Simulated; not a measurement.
**Is this Ba2TeS structure a true minimum?**

It was reached by relaxing an invented guess, and it needn't be the stable form of this composition.

Method: DFT PBE, scalar-relativistic, plane waves, PAW. Settings: cutoff 420 eV, Γ-centred mesh 6×6×8 on the computed 4-atom cell, Gaussian smearing of 0.02 eV; no spin polarisation.

The cell below (4 atoms, space group P4/mmm (No. 123)) is relaxed within its symmetry.

```
Ba Te S
1.0
     5.74551    0.00000    0.00000
     0.00000    5.74551    0.00000
     0.00000    0.00000    4.07622
Ba Te S
2 1 1
Direct
  0.00000 0.50000 0.50000
  0.50000 0.00000 0.50000
  0.00000 0.00000 0.00000
  0.50000 0.50000 0.00000
```

For the test a repeat of it with 8 atoms (edges 4.08, 5.75, 11.49 Å) was strained at random (σ = 1.5 % a component), the atoms were moved at random (σ = 0.15 Å), and all was relaxed again on a coarse 4×2×1 mesh (in the run’s order of axes) with 0.10 eV smearing, with no symmetry imposed.

These runs have no spin–orbit coupling, which can matter for Te.

**Question.** What happens?

**Answer.** It doesn't return. The energy falls by 171 meV/atom on that mesh, the volume changes by 17.3 %, and the end has space group Pmm2 (No. 25) at a loose tolerance. Relaxed again on a 6×4×6 mesh with 0.02 eV smearing, the new structure lies 182 meV/atom below the first (mesh in the axes of the run's cell; the cell below is made exact in the group named). Space group P4/mmm (No. 123), tetragonal, a = 4.796 Å, c = 6.789 Å. Ba on its first site has 4 Te at 3.39 Å and 2 S at 3.39 Å; Ba on its second site is surrounded by 4 S at 3.39 Å and 2 Te at 3.39 Å; around Te lie 6 Ba at 3.39 Å; S has 6 Ba at 3.39 Å.

```
Ba Te S
1.0
     4.79557    0.00000    0.00000
     0.00000    4.79557    0.00000
     0.00000    0.00000    6.78903
Ba Te S
2 1 1
Direct
  0.50000 0.50000 0.00000
  0.00000 0.00000 0.50000
  0.00000 0.00000 0.00000
  0.50000 0.50000 0.50000
```

Wall times, where recorded: PBE single point (8 atoms), 6.3 s; PBE cell relaxation (3 runs, 4 to 8 atoms), 31 s to 4 min each. They ran on one thread of Arm Neoverse V1. Launch command: `dft run input.yaml --threads 1 --pin off --max-ram 2048MiB --backend cpu --events-out ev --progress --plain --runs-dir out`. This isn't a like-for-like benchmark. The hosts were shared with other jobs. The program was a development build.
